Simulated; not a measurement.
**GdCo2B2 (ThCr2Si2 type): a single-point run**

The task is a single-point run on GdCo2B2 (ThCr2Si2 type). The structure is shown as the input types it.

Computed with an electronic-structure code (DFT PBE, spin-orbit coupling, plane waves, PAW, unless a step's input says otherwise).

### Step 1. The starting structure

The structure is tetragonal, space group I4/mmm (No. 139). Conventional cell: a = 3.555 Å, b = 3.555 Å, c = 9.575 Å, α = 90.00°, β = 90.00°, γ = 90.00°. Around Gd (site symmetry 4/mmm) lie 10 B at 2.92 to 3.30 Å and 8 Co at 2.98 Å. Co (site symmetry -4m2) has 4 B at 2.00 Å as nearest neighbours. Around B (site symmetry 4mm) lie 4 Co at 2.00 Å.

Structure file:

```xyz
5
Lattice="-1.7777 1.7777 4.7874 1.7777 -1.7777 4.7874 1.7777 1.7777 -4.7874" Properties=species:S:1:pos:R:3 pbc="T T T"
Gd    0.0000    0.0000    0.0000
Co    0.0000    1.7777    2.3937
Co    1.7777    0.0000    2.3937
B     0.0000    0.0000    3.3020
B     0.0000    0.0000    6.2729
```

### Step 2. The run

Input file input.yaml:

```yaml
crystal:
  lattice:
    - [-1.7776564089, 1.7776564089, 4.7874428183]
    - [1.7776564089, -1.7776564089, 4.7874428183]
    - [1.7776564089, 1.7776564089, -4.7874428183]
  atoms:
    - { symbol: Gd, position: [0.0, 0.0, 0.0], spin: 7.0, spin_axis: [0.0, 0.0, 1.0] }
    - { symbol: Co, position: [0.75, 0.25, 0.5], spin: 1.5, spin_axis: [0.0, 0.0, 1.0] }
    - { symbol: Co, position: [0.25, 0.75, 0.5], spin: 1.5, spin_axis: [0.0, 0.0, 1.0] }
    - { symbol: B, position: [0.3448556804, 0.3448556804, 0.0] }
    - { symbol: B, position: [0.6551443196, 0.6551443196, 0.0] }
basis:
  ecutwfc: 420
  ecutrho_ratio: 4
kpoints:
  mp_grid: { grid: [12, 12, 12] }
hamiltonian:
  xc: pbe
scf:
  occupations: { method: fixed }
  max_iter: 100
output:
  forces: true
  stress: true
magnetization:
  noncollinear: true
  spin_orbit: true
```

Started as:

```console
> dft run input.yaml --threads 4 --pin off --max-ram 8192MiB --backend cpu --events-out ev --progress --plain --runs-dir out
```

What happens when this is run?

The run converged and reported no error, with warnings (band overlap at count, metallic iterate, stress scf threshold loose). Its log warns: «output.stress: scf.convergence.dr2_threshold = 1e-7 eV (the SCF's general default) is looser than the 5e-10 eV advised for a printed stress (1e-10 eV for each atom of the ...»

In the input, scf.occupations.method is fixed; scf.occupations.width is missing. What could go wrong: fixed occupations where they can't hold. It still converged here, which does not make the setting sound.

The test: set scf.occupations.method to gaussian and scf.occupations.width to 0.05.

Time and hardware: of two timed runs behind this (inputs of 5 atoms), the shorter took 31 s of wall time and the longer 95 s, on 4 threads of AMD EPYC 9R45 (Zen 5). The hosts were shared with other jobs. The program was a development build.
